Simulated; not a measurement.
Method: DFT PBE, scalar-relativistic, plane waves, PAW. All cells share a 420 eV cutoff and Γ-centred k meshes spaced about 0.3 Å⁻¹ or finer (0.25 for metals, 2π included). No spin polarisation.

These are static total energies at zero pressure.

Two forms of Ga2PdS2 were relaxed alike.

A.

Space group Pmmn:1 (No. 59). a = 4.771 Å, b = 7.223 Å, c = 6.246 Å, α = 90.00°, β = 90.00°, γ = 90.00°
```tsv
atom	site	symmetry	x	y	z
Ga	4e	m..	0.0000	0.2298	0.8932
Pd	2a	mm2	0.0000	0.0000	0.2296
S	2b	mm2	0.0000	0.5000	0.6847
S	2a	mm2	0.0000	0.0000	0.6386
```

B.

Space group Cm (No. 8). a = 12.146 Å, b = 3.691 Å, c = 4.426 Å, α = 90.00°, β = 91.99°, γ = 90.00°
```json
{"atom": "Ga", "site": "2a", "symmetry": "m", "x": "0.4101", "y": "0.0000", "z": "0.7637"}
{"atom": "Ga", "site": "2a", "symmetry": "m", "x": "0.0872", "y": "0.5000", "z": "0.4956"}
{"atom": "Pd", "site": "2a", "symmetry": "m", "x": "0.3832", "y": "0.5000", "z": "0.1658"}
{"atom": "S", "site": "2a", "symmetry": "m", "x": "0.2814", "y": "0.5000", "z": "0.6516"}
{"atom": "S", "site": "2a", "symmetry": "m", "x": "0.0823", "y": "0.0000", "z": "0.1704"}
```

Question: Which would you expect to be lower, and how large is the difference?

Answer: B is lower, by 115 meV/atom. A has space group Pmmn (No. 59), 21.5 Å³/atom and no gap on its mesh; B has space group Cm (No. 8), 19.8 Å³/atom and no gap. Counting S atoms around Ga and Pd (those within 1.25 times the shortest such distance or 1.15 times the sum of covalent radii, 1.27 where that leaves under three; a slash parts the counts of unlike sites), A has Ga 2, Pd 3 and B has Ga 2/3, Pd 3. The denser one is the lower, and pressure would at first widen the difference. Both come from trial cells of a structure search, whose lowest cell (P-1, 21.5 Å³/atom) lies 115 meV/atom below the lower of the two.

Trial moments fell under 0.15 μB along the way in Cm; another start might hold them. Cells relaxed within their symmetry can be saddle points. Some types were kept out of the candidates beforehand, so the set may lack a known form.

Wall-clock times, where recorded: PBE single point (2 runs, 5 atoms), 1.8 to 2.3 min each on one thread; PBE cell relaxation (3 runs, 5 to 10 atoms), 6.4 to 17 min each on 1 to 4 threads. They ran on Arm Neoverse N1. Launch command of the longest: `dft run input.yaml --threads 1 --pin off --max-ram 2560MiB --backend cpu --events-out ev --progress --plain --runs-dir out`. Each time covers all that its run computed. The hosts were shared with other jobs. The program was a development build.
